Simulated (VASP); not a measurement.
# BeS2 in VASP: a series of runs, part 2 of 2

VASP 6.6.1.

**4. Single point, PBE (species swapped into a sheet of the CoS2 type)**

INCAR reads:

```
SYSTEM = BeS2
ALGO = Normal
DIPOL = 0.5 0.5 0.304
EDIFF = 1E-7
ENCUT = 520
GGA = PE
IDIPOL = 3
ISIF = 2
ISMEAR = 0
LASPH = .TRUE.
LCHARG = .FALSE.
LDIPOL = .TRUE.
LREAL = .FALSE.
LWAVE = .FALSE.
NBANDS = 14
NELM = 100
PREC = Accurate
SIGMA = 0.1
```

KPOINTS reads:

```
k-points
0
G
  6 6 1
  0 0 0
```

POSCAR reads:

```
BeS2
1.0
    2.9205309052     -0.0000000027      0.0000000000
   -1.4602654503      2.5292539578      0.0000000000
    0.0000000000      0.0000000000     27.9950485200
Be S
1 2
Direct
    0.0000000000      0.0000000000      0.3040304289
    0.6666666667      0.3333333333      0.3564265064
    0.3333333333      0.6666666667      0.2516316536
```

Potentials or basis: VASP PAW PBE potentials, release 64 (Be, S).

On the command line:

```console
$ cat potpaw_PBE.64/Be/POTCAR potpaw_PBE.64/S/POTCAR > POTCAR
$ mpirun -np 1 vasp_std > vasp.out
```

OUTCAR:

```text
SYSTEM = BeS2
   EDIFF = 1E-7
   ENCUT = 520
   GGA = PE
   ISIF = 2
   ISMEAR = 0
   LASPH = .TRUE.
   LREAL = .FALSE.
   NELM = 100
   PREC = Accurate

 ion  position               nearest neighbor table
   1  0.000  0.000  0.304-   2 2.23   2 2.23   2 2.23   3 2.23   3 2.23   3 2.23
   2  0.667  0.333  0.356-   1 2.23   1 2.23   1 2.23
   3  0.333  0.667  0.252-   1 2.23   1 2.23   1 2.23

  LATTYP: Found a hexagonal cell.
 ALAT       =     2.9205309052
 C/A-ratio  =     9.5856025595

  Lattice vectors:

 A1 = (   2.9205309052,  -0.0000000027,   0.0000000000)
 A2 = (  -1.4602654503,   2.5292539578,   0.0000000000)
 A3 = (   0.0000000000,   0.0000000000,  27.9950485200)

Analysis of symmetry for initial positions (statically):
=====================================================================
 Subroutine PRICEL returns:
 Original cell was already a primitive cell.

 Routine SETGRP: Setting up the symmetry group for a
 hexagonal supercell.

 Subroutine GETGRP returns: Found 12 space group operations
 (whereof  6 operations were pure point group operations)
[... 177 lines left out ...]
     13       3.2351      0.00000
     14       4.2149      0.00000
[... 88 lines left out ...]
      1     -14.8427      2.00000
      2     -14.8376      2.00000
      3      -8.8752      2.00000
      4      -8.2223      2.00000
      5      -8.2191      2.00000
      6      -8.1703      2.00000
      7      -4.9237      2.00000
      8      -4.9202      2.00000
      9       1.6402      0.00000
     10       2.7501      0.00000
     11       2.7520      0.00000
     12       4.1158      0.00000
     13       8.2754      0.00000
     14       8.2779      0.00000

------------------------ aborting loop because EDIFF is reached ----------------------------------------

 vacuum level on the upper side and lower side of the slab       (xc-potential included)        -0.004        -0.016

  FORCE on cell =-STRESS in cart. coord.  units (eV):
  Direction    XX          YY          ZZ          XY          YZ          ZX
  --------------------------------------------------------------------------------------
  -------------------------------------------------------------------------------------
  Total       -0.0173382     -0.0173382     -0.0422793      0.0000000     -0.0000000      0.0000000
  in kB       -0.1343316     -0.1343316     -0.3275688      0.0000000     -0.0000000      0.0000000
  external PRESSURE =      -0.1987440 kB  Pullay stress =       0.0000000 kB

 VOLUME and BASIS-vectors are now :
 -----------------------------------------------------------------------------
  energy-cutoff  :      520.00
  volume of cell :      206.79
      direct lattice vectors                 reciprocal lattice vectors
     2.920530905 -0.000000003  0.000000000     0.342403499  0.197686752  0.000000000
    -1.460265450  2.529253958  0.000000000     0.000000000  0.395373504  0.000000000
     0.000000000  0.000000000 27.995048520     0.000000000  0.000000000  0.035720602

 POSITION                                       TOTAL-FORCE (eV/Angst)
 -----------------------------------------------------------------------------------
      0.00000      0.00000      8.51135        -0.000000     -0.000000      0.000000
      1.46027      0.84308      9.97818         0.000000      0.000000     -0.009619
      0.00000      1.68617      7.04444         0.000000      0.000000      0.009619
 -----------------------------------------------------------------------------------
    total drift:                                0.000000     -0.000000      0.070402

  FREE ENERGIE OF THE ION-ELECTRON SYSTEM (eV)
  ---------------------------------------------------
  free  energy   TOTEN  =       -11.9184298874 eV

  energy  without entropy=      -11.9101107081  energy(sigma->0) =      -11.91427030

 vacuum level on the upper side and lower side of the slab         2.456         2.443
```

OSZICAR:

```text
N       E                     dE             d eps       ncg     rms          rms(c)
DAV:   1     0.108214891446E+03    0.10821E+03   -0.44390E+03   196   0.700E+02
DAV:   2     0.825460004676E+00   -0.10739E+03   -0.95793E+02   326   0.132E+02
DAV:   3    -0.117712335490E+02   -0.12597E+02   -0.12139E+02   288   0.577E+01
[... 15 lines left out ...]
DAV:  19    -0.119184252631E+02   -0.25700E-05   -0.30366E-08   204   0.772E-04    0.122E-03
DAV:  20    -0.119184287545E+02   -0.34914E-05   -0.71546E-08   208   0.860E-04    0.435E-04
DAV:  21    -0.119184294932E+02   -0.73876E-06   -0.87606E-09   182   0.332E-04    0.236E-04
DAV:  22    -0.119184298395E+02   -0.34629E-06   -0.42776E-09   182   0.211E-04    0.643E-05
DAV:  23    -0.119184298874E+02   -0.47872E-07   -0.43020E-10   188   0.937E-05
   1 F= -.11918430E+02 E0= -.11914270E+02  d E =-.831918E-02
```

stdout:

```text
POSCAR found type information on POSCAR BeS
 POSCAR found :  2 types and       3 ions
 scaLAPACK will be used
 LDA part: xc-table for (Slater+PW92), standard interpolation
 POSCAR, INCAR and KPOINTS ok, starting setup
 FFT: planning ... GRIDC
 FFT: planning ... GRID_SOFT
 FFT: planning ... GRID
 WAVECAR not read
 entering main loop
```

Wall time 66 s (1 thread of Intel Xeon Platinum 8488C (Sapphire Rapids), shared host); peak memory 0.33 GiB.

What came out:

| Quantity | Value |
| --- | --- |
| Free energy | -11.9184 eV |
| Largest force | 0.010 eV/Å |
| Band gap on the k mesh | none (metal or under the smearing width) |

Forces on the atoms (eV/Å):
```
Be   0.000  0.000  0.000
S    0.000  0.000 -0.010
S    0.000  0.000  0.010
```

Caveat: the k mesh is coarse (spacing up to 0.41 Å⁻¹), so the values aren't converged.

**5. Single point, PBE (species swapped into a sheet of the CoS2 type)**

INCAR reads:

```
SYSTEM = BeS2
PREC = Accurate ; ENCUT = 520
EDIFF = 1E-7 ; ISMEAR = 0
SIGMA = 0.1 ; LREAL = .False.
LASPH = .True. ; NELM = 60
ALGO = Normal ; ISIF = 2
LWAVE = .False. ; LCHARG = .False.
LDIPOL = .True. ; IDIPOL = 3
DIPOL = 0.5 0.5 0.501 ; GGA = PE
NBANDS = 14
```

KPOINTS reads:

```
Automatic mesh
0
Gamma
  6 6 1
  0 0 0
```

POSCAR reads:

```
BeS2
1.0
    3.0922607900      0.0000000000      0.0000000000
   -1.5461303900      2.6779762500      0.0000000000
    0.0000000000      0.0000000000     17.0000000000
Be S
1 2
Direct
    0.0000000000      0.0000000000      0.5019979000
    0.6666666700      0.3333333300      0.5616918900
    0.3333333300      0.6666666700      0.4383081100
```

On the command line:

```console
$ cat potpaw_PBE.64/Be/POTCAR potpaw_PBE.64/S/POTCAR > POTCAR
$ mpirun -np 1 vasp_std > vasp.out
```

Wall time 42 s (1 thread of Intel Xeon Platinum 8488C (Sapphire Rapids), shared host); peak memory 0.24 GiB.

The run converged. Its results:

| Item | Value |
| --- | --- |
| Free energy | -11.0621 eV |
| Largest force | 2.412 eV/Å |
| Band gap on the k mesh | none (metal or under the smearing width) |

Forces on the atoms (eV/Å):
```
Be   0.000  0.000 -0.177
S    0.000  0.000  2.412
S    0.000  0.000 -2.235
```

Levels at points of the mesh, in eV from the Fermi level:
| k point | band 3 | band 4 | band 5 | band 6 | band 7 | band 8 | band 9 | band 10 | band 11 | band 12 |
| --- | --- | --- | --- | --- | --- | --- | --- | --- | --- | --- |
| (0.00, 0.00, 0.00) | -4.88 | -0.36 | -0.29 | -0.29 | -0.03 | -0.03 | 5.11 | 5.25 | 5.87 | 6.38 |
| (0.50, 0.00, 0.00) | -6.82 | -5.99 | -3.49 | -2.19 | -0.58 | 0.23 | 4.30 | 6.56 | 7.08 | 8.15 |

Caveat: the k mesh is coarse (spacing up to 0.39 Å⁻¹), so the values aren't converged.
